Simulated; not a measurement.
Calculation for fcc Cu (110), 6 layers: DFT, PBE, PAW with the program's default frozen-core files, scalar-relativistic. This run: core holes in 2p of Cu.

The slab is cut from a bulk crystal relaxed on PAW files (its atoms may have been relaxed since).

Command: `dft run input.yaml --threads 2 --pin off --max-ram 4096MiB --backend cpu --events-out ev --progress --plain --runs-dir out` It took 2.2 min on 2 threads of Intel(R) Xeon(R) Platinum 8488C (Sapphire Rapids) (shared host), peak memory 0.9 GiB.

```yaml
crystal:
  lattice:
    - [2.5664536728, 0.0, 0.0]
    - [0.0, 3.6295135912, 0.0]
    - [0.0, 0.0, 22.4161]
  atoms:
    - { symbol: Cu, position: [0.25, 0.25, 0.3608837746] }
    - { symbol: Cu, position: [0.75, 0.75, 0.4120843518] }
    - { symbol: Cu, position: [0.25, 0.25, 0.4721859511] }
    - { symbol: Cu, position: [0.75, 0.75, 0.5278140398] }
    - { symbol: Cu, position: [0.25, 0.25, 0.5879156491] }
    - { symbol: Cu, position: [0.75, 0.75, 0.6391162336] }
kpoints:
  mp_grid: { grid: [16, 11, 1] }
scf:
  occupations: { method: fermi_dirac, width: 0.05 }
hamiltonian:
  xc: pbe
  pseudopotentials: { kind: paw }
output:
  forces: true
  stress: true
  eigenvalues: true
  core_levels:
    shells: { Cu: ["2p"] }
    counted_from: fermi_level
    add_spin: false
```

Output:

```
Engine: dft
Pseudopotentials: kind: paw
Pseudopotential: Cu, paw, valence charge 19, recommended cutoff 420 eV (normal), Cu.paw
Functional definition: PBE
  parameter kappa = 0.804
  parameter beta = 0.06672455060314922
  exchange = pbe_x(kappa = kappa, mu = beta*pi^2/3)
  correlation = pbe_c(beta = beta)
Crystal: 6 atoms, lattice volume = 208.805 Å³
Basis set: ecut = 420 eV, 4123 PW (Γ), exchange–correlation on 36×50×300 points (8 copies of the dense FFT grid, shifted against one another)
Bands: 69, of which v1, the nominal top of the filled ones, is band 57 counted from 1 (56 counted from 0)
Symmetry: 8 space group operations
Space group: Pmmn (ITA 59), of the structure as read, at distance tolerance 5.9e-5 Å
k-points: 54 of 176
Non-local potential: Cu, projectors of the file, l = 0: 3, l = 1: 2, l = 2: 3, l = 3: 1
PAW form: soft (Blöchl's): semilocal exchange-correlation on the pseudo side does not see the compensation charge
PAW one-centre angular grid: Cu, 590 points (default); XC on 64 Gauss nodes
Initial density: superposition of atomic densities (neutral atoms: chi_scale 0, normalization atom), corrected by the library's trained network
Initial wavefunctions: pseudopotential atomic-orbital guess
Functional: x = pbe(κ = 0.804, μ = 0.2195149727645171), c = pbe(β = 0.06672455060314922)
SCF iter   1: F=—  HF=-39749.202250 eV  |F-HF|=—  |Δ(HF+E_count)|=         —  Δρ=1.50e-3  dr2=1.71e-2  ethr=1.77e-3  ⟨swp⟩=7.3  Hψ=15616  notcnv=0  defer=82
preconditioner: auto → LDOS  [metal: Δε(μ)=0.017 eV  Ē_g=8.020 eV  σ=0.050 eV  W_gap=0.08  n_scr=48 (ndim 8)  ℏωp=20.9 eV  f_vac=0.607  D(μ)=2.92/eV (n_scr^D=10)  β→1.0]
SCF iter   2: F=—  HF=-39749.211631 eV  |F-HF|=—  |Δ(HF+E_count)|=   9.38e-3  Δρ=3.70e-3  dr2=1.70e-2  ethr=1.50e-5  ⟨swp⟩=2.9  Hψ=8195  notcnv=0  defer=231
SCF iter   3: F=—  HF=-39749.211383 eV  |F-HF|=—  |Δ(HF+E_count)|=   2.48e-4  Δρ=3.20e-3  dr2=1.14e-2  ethr=1.49e-5  ⟨swp⟩=2.0  Hψ=6990  notcnv=0  defer=231
SCF iter   4: F=—  HF=-39749.208914 eV  |F-HF|=—  |Δ(HF+E_count)|=   2.47e-3  Δρ=1.18e-3  dr2=1.61e-3  ethr=9.96e-6  ⟨swp⟩=2.0  Hψ=5216  notcnv=0  defer=231
SCF iter   5: F=—  HF=-39749.208542 eV  |F-HF|=—  |Δ(HF+E_count)|=   3.72e-4  Δρ=5.22e-4  dr2=3.43e-4  ethr=1.42e-6  ⟨swp⟩=2.2  Hψ=6361  notcnv=0  defer=231
SCF iter   6: F=—  HF=-39749.208478 eV  |F-HF|=—  |Δ(HF+E_count)|=   6.46e-5  Δρ=1.09e-4  dr2=1.67e-5  ethr=3.01e-7  ⟨swp⟩=2.0  Hψ=5369  notcnv=0  defer=231
SCF iter   7: F=—  HF=-39749.208333 eV  |F-HF|=—  |Δ(HF+E_count)|=   1.44e-4  Δρ=6.38e-5  dr2=5.93e-6  ethr=1.47e-8  ⟨swp⟩=2.4  Hψ=6994  notcnv=0  defer=230
SCF iter   8: F=—  HF=-39749.208333 eV  |F-HF|=—  |Δ(HF+E_count)|=   3.82e-8  Δρ=2.84e-5  dr2=1.47e-6  ethr=5.20e-9  ⟨swp⟩=2.0  Hψ=4916  notcnv=0  defer=230
SCF iter   9: F=-39749.208334 eV  HF=-39749.208333 eV  |F-HF|=3.77e-7  |Δ(HF+E_count)|=   1.16e-7  Δρ=5.52e-6  dr2=4.97e-8  ethr=8.77e-11  ⟨swp⟩=16.2  Hψ=20493  notcnv=0
SCF 1 converged in 9 iterations: F = -39749.208334 eV  dr2 = 4.97e-8
  greatest PAW one-centre occupation: 1.000 electrons in one spin orbital (limit 2), on the Cu atom at site 5 (counted from 0), in its partial waves of l = 0
── core hole 1/3: 2p of Cu 0 ──
── 2p of Cu 0: 936.177 eV over the cell without the hole, in 14 iterations ──
── core hole 2/3: 2p of Cu 1 ──
── 2p of Cu 1: 936.430 eV over the cell without the hole, in 14 iterations ──
── core hole 3/3: 2p of Cu 2 ──
── 2p of Cu 2: 936.475 eV over the cell without the hole, in 13 iterations ──
SCF converged after 9 iterations
Free energy (F): -39749.208334 eV
Harris-Foulkes:  -39749.208333 eV  (|F-HF|=3.77e-7)
Internal energy: -39749.185543 eV  (E = F + TS)
E sigma→0 (E₀):  -39749.196938 eV
Entropy (-TS):   -0.022791 eV (-3.798 meV/atom)
Fermi energy:    2.782620 eV
--- Per-component energies (eV) ---
  E_band       = -3723.057174
  E_kinetic    = 1797.540919
  E_local      = -232598.937397  (includes V_loc(G=0)·N_el)
  E_nonlocal   = 2349.577135
  E_hartree    = 114072.779010
  E_xc         = -532.777482
  E_vxc        = -687.102791  (∫ρ·V_xc dr)
  E_paw        = -9987.326164  (= ΣΔE_a)
  E_vpaw       = -2729.749662  (= ΣTr[D̂ρ^β])
  E_aug_tail   = 0.001687  (compensation charges beyond the density's cutoff)
  E_ewald      = 85149.956750
  E_smearing   = -0.022791  (= −TS)
  E_closure    = -0.000000  (closes the sum)
  Σ components = -39749.208334   (vs F -39749.208334, Δ=0.00e0)
--- Forces (eV/Å), atoms counted from 1 ---
  atom   1  Cu     0.00000000     0.00000000    -0.00004198
  atom   2  Cu     0.00000000     0.00000000     0.00066997
  atom   3  Cu     0.00000000     0.00000000     0.00155944
  atom   4  Cu     0.00000000     0.00000000    -0.00155944
  atom   5  Cu     0.00000000     0.00000000    -0.00066997
  atom   6  Cu     0.00000000     0.00000000     0.00004198
  max |Σ_I F_I| component: 3.52e-19 eV/Å
--- Stress (GPa, compression-positive) ---
       -1.189023       0.000000       0.000000
        0.000000      -1.025222       0.000000
        0.000000       0.000000      -0.003812
  P = ⅓ Tr σ = -0.7394 GPa (-7.394 kbar)
--- Band table (eV; the first three rows and the last of 54) ---
  k-point 0: bands = ["-109.7328", "-109.7231", "-109.6816", "-109.6814", "-109.2793", "-109.2793", "-67.1372", "-67.1064", "-67.0940", "-67.0933", "-67.0881", "-67.0664", "-67.0638", "-67.0539", "-67.0373", "-67.0297", "-67.0273", "-67.0273", "-66.6810", "-66.6810", "-66.6548", "-66.6548", "-66.6264", "-66.6263", "-5.9773", "-4.5120", "-2.5227", "-1.7548", "-1.3903", "-1.2599", "-0.9603", "-0.7513", "-0.5155", "-0.4733", "-0.4671", "-0.1611", "-0.0985", "-0.0492", "0.0286", "0.1299", "0.2177", "0.2402", "0.4433", "0.4469", "0.5486", "0.5591", "0.6661", "0.7155", "0.8009", "0.8586", "1.0536", "1.1169", "1.1738", "1.2438", "1.3233", "1.4124", "1.4613", "2.3319", "4.5178", "5.1874", "6.5408", "7.0699", "7.2727", "8.1629", "8.2374", "10.0882", "10.1031", "10.2903", "10.5714"]
  k-point 1: bands = ["-109.7326", "-109.7233", "-109.6816", "-109.6814", "-109.2793", "-109.2793", "-67.1366", "-67.1101", "-67.0951", "-67.0892", "-67.0876", "-67.0667", "-67.0624", "-67.0558", "-67.0365", "-67.0300", "-67.0274", "-67.0274", "-66.6810", "-66.6810", "-66.6549", "-66.6549", "-66.6263", "-66.6262", "-5.8797", "-4.4248", "-2.4803", "-1.7518", "-1.3797", "-1.2730", "-1.0431", "-0.7406", "-0.4791", "-0.4640", "-0.3832", "-0.1257", "-0.0673", "-0.0355", "0.0248", "0.1525", "0.1739", "0.2279", "0.3302", "0.4769", "0.5149", "0.6478", "0.6726", "0.6939", "0.7837", "0.8718", "1.0366", "1.1432", "1.1604", "1.2395", "1.3321", "1.4166", "1.4432", "2.3697", "4.5496", "4.5669", "6.4602", "6.6013", "7.1622", "8.1468", "8.3283", "9.0972", "10.4963", "10.6996", "10.9787"]
  k-point 2: bands = ["-109.7320", "-109.7238", "-109.6816", "-109.6814", "-109.2793", "-109.2793", "-67.1351", "-67.1162", "-67.0971", "-67.0860", "-67.0823", "-67.0676", "-67.0603", "-67.0594", "-67.0350", "-67.0308", "-67.0276", "-67.0275", "-66.6811", "-66.6811", "-66.6553", "-66.6553", "-66.6260", "-66.6259", "-5.5895", "-4.1685", "-2.3690", "-1.7663", "-1.3917", "-1.3220", "-1.1410", "-0.6961", "-0.4201", "-0.3279", "-0.3068", "-0.2046", "0.0008", "0.0354", "0.0985", "0.1426", "0.2013", "0.2172", "0.2372", "0.4110", "0.4562", "0.6317", "0.6918", "0.7123", "0.8519", "0.8862", "0.9973", "1.0638", "1.2343", "1.2383", "1.3486", "1.4004", "1.4190", "2.4886", "3.3333", "4.6322", "5.1069", "6.5502", "7.4312", "7.4910", "8.5845", "8.7587", "10.2979", "10.7603", "10.9990"]
  k-point 53: bands = ["-109.7234", "-109.7234", "-109.6774", "-109.6774", "-109.2751", "-109.2751", "-67.1456", "-67.1456", "-67.1014", "-67.1014", "-67.0932", "-67.0932", "-67.0709", "-67.0709", "-67.0607", "-67.0607", "-67.0303", "-67.0303", "-66.7328", "-66.7328", "-66.6515", "-66.6515", "-66.6219", "-66.6219", "-1.8850", "-1.8850", "-1.1975", "-1.1975", "-1.0715", "-1.0715", "-0.5484", "-0.5484", "-0.5060", "-0.5060", "-0.3459", "-0.3459", "-0.1515", "-0.1515", "0.0172", "0.0172", "0.1958", "0.1958", "0.5006", "0.5006", "0.8170", "0.8170", "0.9770", "0.9770", "1.2440", "1.2440", "1.3180", "1.3180", "1.4356", "1.4356", "2.8667", "2.8667", "4.8180", "4.8180", "6.7696", "6.7696", "7.1608", "7.1608", "7.6367", "7.6367", "9.1246", "9.1246", "10.0155", "10.0155", "11.4107"]
--- Core levels from the Fermi level (as output.core_levels.counted_from types it; a hole's nearest image at 2.6 Å) ---
  the holes have no spin, as output.core_levels.add_spin types it
  atom         alike  shell      binding/eV   shift/eV difference/eV images/eV   SCF
  Cu 0             2     2p         936.177     +0.000       936.177         –    14
  Cu 1             2     2p         936.430     +0.252       936.430         –    14
  Cu 2             2     2p         936.475     +0.297       936.475         –    13
  the dataset of Cu with a 2p hole: scattering error 0.002 eV; free atom: scalar-relativistic, large and small components
  the two lines of Cu's 2p: 2p1/2 +13.371 eV and 2p3/2 -6.686 eV off its levels, 1 : 2 in strength
```

Next run (Zn in place of Cu in the outer layer), as changes to the input before:

```diff
   atoms:
-    - { symbol: Cu, position: [0.25, 0.25, 0.3608837746] }
+    - { symbol: Zn, position: [0.25, 0.25, 0.3608837746] }
   eigenvalues: true
-  core_levels:
-    shells: { Cu: ["2p"] }
-    counted_from: fermi_level
-    add_spin: false
+efield:
+  axis: 3
+  amplitude: 0
+  dipole_correction: true
```

Results part of the output:

```
SCF 1 converged in 10 iterations: F = -36443.537496 eV  dr2 = 5.47e-8
  greatest PAW one-centre occupation: 1.000 electrons in one spin orbital (limit 2), on the Cu atom at site 5 (counted from 0), in its partial waves of l = 0
SCF converged after 10 iterations
Free energy (F): -36443.537496 eV
Harris-Foulkes:  -36443.537496 eV  (|F-HF|=1.87e-8)
Internal energy: -36443.522542 eV  (E = F + TS)
E sigma→0 (E₀):  -36443.530019 eV
Entropy (-TS):   -0.014954 eV (-2.492 meV/atom)
Fermi energy:    2.787694 eV
Dipole field:    D = -0.018681 V/Å  (p = -0.021556 e·Å, saw-weighted, corrected)
Work function:   Φ+ = 4.5282 eV   Φ− = 4.1095 eV
Levels:          The Fermi level and band energies are counted from a zero that moves with the ramp; work functions are not
[... lines left out ...]
  atom   6  Cu     0.00000000     0.00000000     0.02665038
  max |Σ_I F_I| component: 2.97e-6 eV/Å
--- Stress (GPa, compression-positive) ---
       -0.295418       0.000000       0.000000
        0.000000      -0.284023       0.000000
        0.000000       0.000000       0.838365
  P = ⅓ Tr σ = 0.0863 GPa (0.863 kbar)
--- Band table (eV; the first three rows and the last of 54) ---
  k-point 0: bands = ["-110.1126", "-109.8797", "-109.7674", "-109.7148", "-109.2764", "-67.5281", "-67.4486", "-67.4463", "-67.2789", "-67.2499", "-67.2086", "-67.1467", "-67.1303", "-67.1193", "-67.0942", "-67.0660", "-67.0628", "-66.6819", "-66.6575", "-66.6136", "-6.4493", "-5.3031", "-4.8703", "-4.6166", "-4.4633", "-4.1109", "-4.1107", "-2.8680", "-1.7956", "-1.5049", "-1.2489", "-0.9421", "-0.7655", "-0.7308", "-0.5189", "-0.4591", "-0.2997", "-0.1434", "-0.1328", "0.1110", "0.1592", "0.1605", "0.1883", "0.3696", "0.5203", "0.5327", "0.6380", "0.7767", "0.9292", "0.9647", "1.0294", "1.1804", "1.4198", "1.9599", "4.0820", "4.6393", "6.1632", "6.6786", "6.8981", "7.9059", "8.0220", "9.4161", "9.5732", "10.0106", "10.3100"]
  k-point 1: bands = ["-110.1126", "-109.8797", "-109.7674", "-109.7148", "-109.2764", "-67.5282", "-67.4487", "-67.4463", "-67.2792", "-67.2496", "-67.2085", "-67.1470", "-67.1302", "-67.1193", "-67.0942", "-67.0661", "-67.0627", "-66.6819", "-66.6577", "-66.6135", "-6.3572", "-5.2645", "-4.8279", "-4.6036", "-4.4568", "-4.1173", "-4.1064", "-2.8203", "-1.7915", "-1.5041", "-1.2631", "-1.0108", "-0.7363", "-0.6978", "-0.4849", "-0.4173", "-0.2400", "-0.1403", "-0.1237", "0.0783", "0.1099", "0.1722", "0.1749", "0.3978", "0.4498", "0.6153", "0.6332", "0.7692", "0.8753", "0.9830", "1.0211", "1.1963", "1.4104", "1.9848", "3.9822", "4.1282", "5.8386", "6.2471", "6.9751", "7.8830", "8.0898", "8.6287", "10.1714", "10.3764", "10.4388"]
  k-point 2: bands = ["-110.1126", "-109.8797", "-109.7674", "-109.7148", "-109.2764", "-67.5283", "-67.4489", "-67.4462", "-67.2797", "-67.2489", "-67.2082", "-67.1474", "-67.1305", "-67.1194", "-67.0939", "-67.0662", "-67.0625", "-66.6820", "-66.6580", "-66.6133", "-6.0893", "-5.1873", "-4.7047", "-4.5643", "-4.3959", "-4.1241", "-4.1056", "-2.6903", "-1.8029", "-1.5266", "-1.3091", "-1.0953", "-0.6810", "-0.5818", "-0.4406", "-0.3340", "-0.2185", "-0.1343", "-0.0160", "0.0296", "0.0546", "0.1238", "0.2290", "0.3536", "0.5092", "0.5501", "0.6701", "0.7585", "0.8167", "0.9898", "0.9976", "1.2284", "1.3896", "2.0656", "2.7394", "4.2283", "4.4419", "6.1970", "6.9108", "7.3802", "8.3162", "8.4944", "9.8395", "10.4626", "10.7426"]
  k-point 53: bands = ["-110.1082", "-109.8753", "-109.7631", "-109.7107", "-109.2721", "-67.5235", "-67.5006", "-67.4434", "-67.2741", "-67.2639", "-67.2460", "-67.1696", "-67.1474", "-67.1249", "-67.1109", "-67.0947", "-67.0593", "-66.7339", "-66.6543", "-66.6092", "-4.8919", "-4.7831", "-4.4261", "-4.3613", "-4.0562", "-1.9873", "-1.9238", "-1.3534", "-1.2379", "-1.1888", "-1.0893", "-0.7373", "-0.6840", "-0.5704", "-0.4833", "-0.3651", "-0.2162", "-0.1747", "-0.1390", "-0.0114", "0.2158", "0.4985", "0.5279", "0.5788", "0.6730", "0.8909", "1.0279", "1.2302", "1.2393", "1.4259", "2.1881", "2.4149", "4.1719", "4.3330", "5.3811", "6.4116", "6.6175", "6.7422", "7.1629", "7.2138", "8.0943", "8.4722", "9.5581", "9.7407", "10.7196"]
```

Next run (Zn in place of Cu in the middle layer), as changes to the input before:

```diff
   atoms:
-    - { symbol: Zn, position: [0.25, 0.25, 0.3608837746] }
+    - { symbol: Cu, position: [0.25, 0.25, 0.3608837746] }
-    - { symbol: Cu, position: [0.25, 0.25, 0.4721859511] }
+    - { symbol: Zn, position: [0.25, 0.25, 0.4721859511] }
```

Results part of the output:

```
SCF 1 converged in 9 iterations: F = -36443.265258 eV  dr2 = 4.35e-8
  greatest PAW one-centre occupation: 1.000 electrons in one spin orbital (limit 2), on the Cu atom at site 5 (counted from 0), in its partial waves of l = 0
SCF converged after 9 iterations
Free energy (F): -36443.265258 eV
Harris-Foulkes:  -36443.265258 eV  (|F-HF|=3.97e-8)
Internal energy: -36443.248301 eV  (E = F + TS)
E sigma→0 (E₀):  -36443.256779 eV
Entropy (-TS):   -0.016957 eV (-2.826 meV/atom)
Fermi energy:    2.716585 eV
Dipole field:    D = -0.004468 V/Å  (p = -0.005156 e·Å, saw-weighted, corrected)
Work function:   Φ+ = 4.4990 eV   Φ− = 4.3988 eV
Levels:          The Fermi level and band energies are counted from a zero that moves with the ramp; work functions are not
[... lines left out ...]
  atom   6  Cu     0.00000000     0.00000000     0.02555907
  max |Σ_I F_I| component: 9.41e-7 eV/Å
--- Stress (GPa, compression-positive) ---
       -0.048562       0.000000       0.000000
        0.000000       0.162006       0.000000
        0.000000       0.000000       1.239684
  P = ⅓ Tr σ = 0.4510 GPa (4.510 kbar)
--- Band table (eV; the first three rows and the last of 54) ---
  k-point 0: bands = ["-110.1734", "-110.0811", "-109.8818", "-109.5176", "-109.4056", "-67.5649", "-67.5265", "-67.5222", "-67.4903", "-67.4220", "-67.4178", "-67.2638", "-67.2517", "-67.2192", "-66.9132", "-66.8848", "-66.8793", "-66.8142", "-66.7836", "-66.7420", "-7.0706", "-5.3810", "-5.0633", "-4.9051", "-4.8006", "-4.4158", "-4.3828", "-2.9268", "-1.6469", "-1.4668", "-1.2065", "-1.1162", "-0.9859", "-0.8847", "-0.4988", "-0.4929", "-0.2683", "-0.1364", "-0.0330", "-0.0021", "0.0403", "0.1127", "0.2156", "0.3426", "0.4353", "0.4860", "0.6134", "0.6869", "0.8210", "0.8381", "1.0064", "1.1086", "1.2616", "1.8746", "4.0625", "4.3335", "6.2620", "6.7383", "6.9726", "7.9591", "8.0964", "8.6115", "9.4340", "10.1126", "10.2474"]
  k-point 1: bands = ["-110.1733", "-110.0810", "-109.8818", "-109.5176", "-109.4056", "-67.5649", "-67.5265", "-67.5222", "-67.4903", "-67.4221", "-67.4177", "-67.2638", "-67.2517", "-67.2192", "-66.9132", "-66.8848", "-66.8793", "-66.8143", "-66.7837", "-66.7419", "-6.9774", "-5.3739", "-5.0451", "-4.9562", "-4.6743", "-4.4175", "-4.3845", "-2.8601", "-1.6512", "-1.4719", "-1.2823", "-1.1515", "-0.9062", "-0.8793", "-0.5266", "-0.4011", "-0.2140", "-0.1490", "-0.0434", "-0.0262", "0.0595", "0.1037", "0.1795", "0.2967", "0.4155", "0.5364", "0.6092", "0.6436", "0.8295", "0.8677", "1.0126", "1.1069", "1.2557", "1.9123", "3.6744", "4.1159", "5.9216", "6.3240", "7.0663", "7.9113", "8.1911", "8.4631", "9.6251", "10.2795", "10.4297"]
  k-point 2: bands = ["-110.1733", "-110.0810", "-109.8818", "-109.5176", "-109.4056", "-67.5649", "-67.5267", "-67.5221", "-67.4902", "-67.4223", "-67.4176", "-67.2637", "-67.2517", "-67.2191", "-66.9133", "-66.8846", "-66.8796", "-66.8144", "-66.7840", "-66.7417", "-6.7043", "-5.3514", "-5.0324", "-4.9768", "-4.4221", "-4.3893", "-4.3883", "-2.6790", "-1.6908", "-1.5001", "-1.4689", "-1.1266", "-0.9449", "-0.7335", "-0.5179", "-0.2542", "-0.1753", "-0.1116", "-0.0748", "-0.0462", "0.0575", "0.0946", "0.1192", "0.2382", "0.3968", "0.5263", "0.5863", "0.6085", "0.8558", "0.9093", "1.0331", "1.1007", "1.2408", "2.0135", "2.5362", "4.1254", "4.6433", "6.1770", "7.0763", "7.3404", "8.4302", "8.4616", "9.7122", "10.5058", "10.7505"]
  k-point 53: bands = ["-110.1690", "-110.0767", "-109.8775", "-109.5133", "-109.4013", "-67.5764", "-67.5602", "-67.5214", "-67.4857", "-67.4723", "-67.4172", "-67.2731", "-67.2597", "-67.2471", "-66.9657", "-66.8803", "-66.8756", "-66.8664", "-66.7802", "-66.7375", "-5.3414", "-5.1195", "-4.7597", "-4.6913", "-4.3869", "-1.8981", "-1.7447", "-1.6495", "-1.5361", "-1.1355", "-0.9118", "-0.8654", "-0.8451", "-0.6298", "-0.5860", "-0.4436", "-0.3740", "-0.2066", "-0.1263", "0.0832", "0.1959", "0.4217", "0.4229", "0.4915", "0.5829", "0.7163", "0.9815", "1.0507", "1.1571", "1.2844", "2.0664", "2.3079", "4.2199", "4.2723", "5.0742", "5.5273", "6.4598", "6.5799", "7.0608", "7.1858", "8.6096", "8.8387", "9.5228", "9.7048", "10.8190"]
```
